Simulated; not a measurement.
## Calculated ⁵⁷Fe Mössbauer parameters for ZnS with Fe replacing Zn

Cell: a supercell of ZnS (space group P6_3mc) built from a COD entry, with the ions relaxed around the defect (PBE).

```cif
data_Zn23FeS24
_symmetry_space_group_name_H-M 'P3m1'
_symmetry_Int_Tables_number 156
_cell_length_a 7.6240
_cell_length_b 7.6240
_cell_length_c 18.6900
_cell_angle_alpha 90.000
_cell_angle_beta 90.000
_cell_angle_gamma 120.000
loop_
_atom_site_label
_atom_site_type_symbol
_atom_site_symmetry_multiplicity
_atom_site_Wyckoff_symbol
_atom_site_fract_x
_atom_site_fract_y
_atom_site_fract_z
Zn1 Zn 3 d 0.6669 0.8334 0.9985
Zn2 Zn 1 c 0.6667 0.3333 0.9998
Zn5 Zn 3 d 0.6625 0.8312 0.5012
Zn6 Zn 1 c 0.6667 0.3333 0.5020
Zn9 Zn 3 d 0.8345 0.1655 0.1644
Zn12 Zn 1 b 0.3333 0.6667 0.1646
Zn13 Zn 1 a 0.0000 0.0000 0.6683
Zn14 Zn 3 d 0.9999 0.4999 0.6676
Fe Fe 1 a 0.0000 0.0000 0.3336
Zn18 Zn 3 d 0.0049 0.5024 0.3345
Zn21 Zn 3 d 0.8330 0.1670 0.8332
Zn24 Zn 1 b 0.3333 0.6667 0.8333
S25 S 3 d 0.6665 0.8332 0.1250
S26 S 1 c 0.6667 0.3333 0.1272
S29 S 3 d 0.6676 0.8338 0.6249
S30 S 1 c 0.6667 0.3333 0.6257
S33 S 3 d 0.8363 0.1637 0.2923
S36 S 1 b 0.3333 0.6667 0.2900
S37 S 1 a 0.0000 0.0000 0.7924
S38 S 3 d 0.0003 0.5001 0.7918
S41 S 1 a 0.0000 0.0000 0.4550
S42 S 3 d 0.9985 0.4992 0.4579
S45 S 3 d 0.8329 0.1671 0.9585
S48 S 1 b 0.3333 0.6667 0.9584
```

One atom of each set is listed.

The numbers come from a DFT calculation (PBE+U (U = 4.0 eV on Fe d), plane waves and PAW, scalar-relativistic, collinear spin, 420 eV cutoff, Γ-centred 3×3×1 k-points, Fermi–Dirac smearing 0.01 eV, cell charge +1). Start moments as typed (μB): 5 on each Fe, none on the rest. The program fits them to the shells of the files, so those used differ somewhat.

Isomer shifts (against α-Fe) follow from the electron density at the nucleus, δ = α(ρ − ρ₀), with α = -0.366 mm s⁻¹ a₀³ and ρ₀ = 14904.00 a₀⁻³ from a line fitted to 10 measured compounds at this level of theory (rms miss 0.11 mm/s). ΔE_Q = ½eQV_zz(1 + η²/3)^½ with Q = 0.160 b for the 14.4 keV state. B_c is the Fermi-contact field along the atom's own moment; orbital and dipolar fields are not included.

Task: Where do the absorption lines lie when the magnetic splitting is averaged out (above the ordering temperature, with the gradients of this state)?

Result: Fe (1 atom a cell): δ = 0.09, |ΔE_Q| = 0.55 mm/s, a doublet at -0.19 and 0.37 mm/s.

Task: And the six lines of Fe from the contact field alone, leaving the quadrupole term aside?

Result: With |B_c| = 19.2 T and nuclear moments 0.090604 and -0.15532 μN the lines lie at -3.01, -1.70, -0.40, 0.58, 1.88, 3.18 mm/s, in the ratio 3:2:1:1:2:3 for a powder.

The defect repeats with the cell of 48 atoms, so it feels its images: sites between two images don't show the values beside a lone defect, and zeros or small values of η there can come from the images' arrangement. The relaxation keeps the site symmetry 3m of the start, so the impurity can move only along its axis; a start off the site could end lower. A uniform background compensates the cell's charge. With these PAW files V_zz is typically within 2 to 3 % of all-electron values, but misses above 10 % occur on Fe. Semilocal functionals underestimate the core's spin polarisation, so contact fields of ionic iron come out too small in magnitude. On Fe B_c is a small difference of large parts, and can be wrong severalfold and even in sign.

Run time: a run of the calculation behind this (48 atoms in its input) needed 16 min of wall time on 4 threads of Arm Neoverse V1, with a peak memory of 5.3 GiB. Command: `dft run input.yaml --threads 4 --pin off --max-ram 10240MiB --backend cpu --events-out ev --progress --plain --runs-dir out`. The host was shared, so the time is rough. The program was a development build.
